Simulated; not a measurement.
An input (plane waves, PAW) for fluorite-structured EuI2 that has something wrong with it:

```yaml
crystal:
  lattice:
    - [0.0, 4.0066159348, 4.0066159348]
    - [4.0066159348, 0.0, 4.0066159348]
    - [4.0066159348, 4.0066159348, 0.0]
  atoms:
    - { symbol: Eu, position: [0.0, 0.0, 0.0], spin: 7.0 }
    - { symbol: I, position: [0.25, 0.25, 0.25] }
    - { symbol: I, position: [0.75, 0.75, 0.75] }
basis:
  ecutwfc: 420
  ecutrho_ratio: 4
kpoints:
  mp_grid: { grid: [6, 6, 6] }
hamiltonian:
  xc: pbe
  hubbard: { sites: [{ species: Eu, l: f, u_eff: 6.0 }] }
scf:
  occupations: { method: gaussian, width: 0.05 }
  max_iter: 1
output:
  forces: true
  stress: true
magnetization:
  spin_polarized: true
```

Launched as:
```sh
dft run input.yaml --threads 2 --pin off --max-ram 2662MiB --backend cpu --events-out ev --progress --plain --runs-dir out
```

Q: What is wrong with it?

A: Too few SCF iterations. Against the sound input: scf.max_iter: 1.

What the program printed:

```
SCF iter   1: F=—  HF=-23794.616005 eV  |F-HF|=—  |Δ(HF+E_count)|=         —  Δρ=4.61e-2 (↑4.61e-2 ↓2.02e-2)  dr2=2.74e0  dr2_m=7.26e-1  M=7.000 μB ∫|m|=7.111 μB
```

```
Error: The SCF iterations of this step reached `scf.max_iter` = 1, one limit on all its SCFs together (except those of a hybrid's exchange cycles): 1 were made. To continue, set `scf.max_iter` higher. A resumed run has the full limit again, but repeats what was not saved and can end so again
```

The run ended without convergence. Cost: 2.6 s on 2 threads of Arm Neoverse V1, with other jobs on the host, peak memory 0.42 GiB. The run before the change (PBE+U (U_eff = 6 eV on Eu 4f), 420 eV, 6×6×6 mesh) gave:

```tsv
run	P (GPa)	gap on the mesh (eV)	cell moment (μB)	largest force component (eV/Å)
sound	0.0	2.57	7.00	0.000
```

The two runs also differ in their start: the sound one had the moments 7.66, 0.00, 0.00 μB typed, and went on from the state of an earlier run.

The start was a prototype's sites filled with these elements. The Crystallography Open Database lists the compound in space groups P21/c, Pnma, so this is a trial structure.

Of that run: The run wasn't fully tested for a lower electronic state.
